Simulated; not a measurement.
Trial structure of AlCl5, not yet relaxed:

```cif
data_structure
_symmetry_space_group_name_H-M 'P 1'
_symmetry_Int_Tables_number 1
_cell_length_a 6.1715
_cell_length_b 6.1715
_cell_length_c 4.7436
_cell_angle_alpha 90.000
_cell_angle_beta 90.000
_cell_angle_gamma 90.000
_cell_volume 180.67
loop_
_atom_site_label
_atom_site_type_symbol
_atom_site_fract_x
_atom_site_fract_y
_atom_site_fract_z
_atom_site_occupancy
Al1 Al 0.00000 0.00000 0.86504 1
Cl1 Cl 0.30082 0.00000 0.78587 1
Cl2 Cl 0.69918 0.00000 0.78587 1
Cl3 Cl 0.00000 0.30082 0.78587 1
Cl4 Cl 0.00000 0.69918 0.78587 1
Cl5 Cl 0.50000 0.50000 0.10269 1
```

Computed with DFT PBE, scalar-relativistic, plane waves, PAW. Cutoff 420 eV; k points 4×4×4 on the computed 6-atom cell (Γ-centred); Gaussian smearing, width 0.10 eV; no spin polarisation.

The zero of energy is the elements' standard structures at the same level (Cl₂ as a molecule); no fitted shifts are applied.

**Question.** Estimate its pressure, forces and energy as it stands.

**Answer.** The pressure is 21.2 GPa (the mean over three directions, positive in compression), the largest force is 5.94 eV/Å, and the energy is +0.43 eV/atom against the elements. The shortest distance is 1.89 Å.

**Question.** Is it a good guess?

**Answer.** A rough one: relaxing gains about 0.91 eV/atom (the start's value is from the coarse mesh, so the gain is rough) in 24 ionic steps and ends at −0.48 eV/atom on the finer mesh. The symmetry goes from P4mm (No. 99) to P4/mmm (No. 123). The volume per atom grows by 78.4 %, from 30.1 to 53.7 Å³. The shortest distance goes from 1.89 Å (Al–Cl) to 2.17 Å (Al–Cl). Conventional cell: a = 7.845 Å, c = 5.239 Å. Al is surrounded by 4 Cl at 2.17 Å, 2 Al at 5.24 Å and 16 Cl at 5.55–5.67 Å; Cl on a site of symmetry m2m is surrounded by 1 Al at 2.17 Å, 2 Cl at 3.07 Å, 1 Cl at 3.50 Å and 3 Cl at 4.29–4.35 Å; Cl on a site of symmetry 4/mmm is surrounded by 8 Cl at 4.29 Å, 2 Cl at 5.24 Å and 4 Al at 5.55 Å (long contacts).

The last run used a 6×6×8 mesh (in the run's order of axes) for its 6-atom cell and Gaussian smearing of 0.10 eV. The end has P4mm (No. 99) at a tolerance of 0.01 Å; the cell shown is made exact in the group found at 0.05 Å. Weakly bound directions are ill-defined at this level, which has no dispersion term. The cell is a metal run without spin; a magnetic state may lie lower. The relaxation can't lower the symmetry of the start, and the grade says only how near the guess is to its own end. A structure relaxed within its symmetry needn't be a true minimum. Another cell of AlCl5 relaxed alike, in P-62m, lies 131 meV/atom lower, so this cell isn't the stable form at this level.

Wall times with 6 atoms in the input, where recorded: PBE single point, 7.6 s; PBE cell relaxation (4 runs), 87 s to 6.8 min each. They ran on one thread of Intel Xeon Platinum 8259CL (Skylake/Cascade Lake). Launch command: `dft run input.yaml --threads 1 --pin off --max-ram 2560MiB --backend cpu --events-out ev --progress --plain --runs-dir out`. The times give a sense of scale, and aren't a controlled comparison. The hosts were shared with other jobs. The program was a development build.
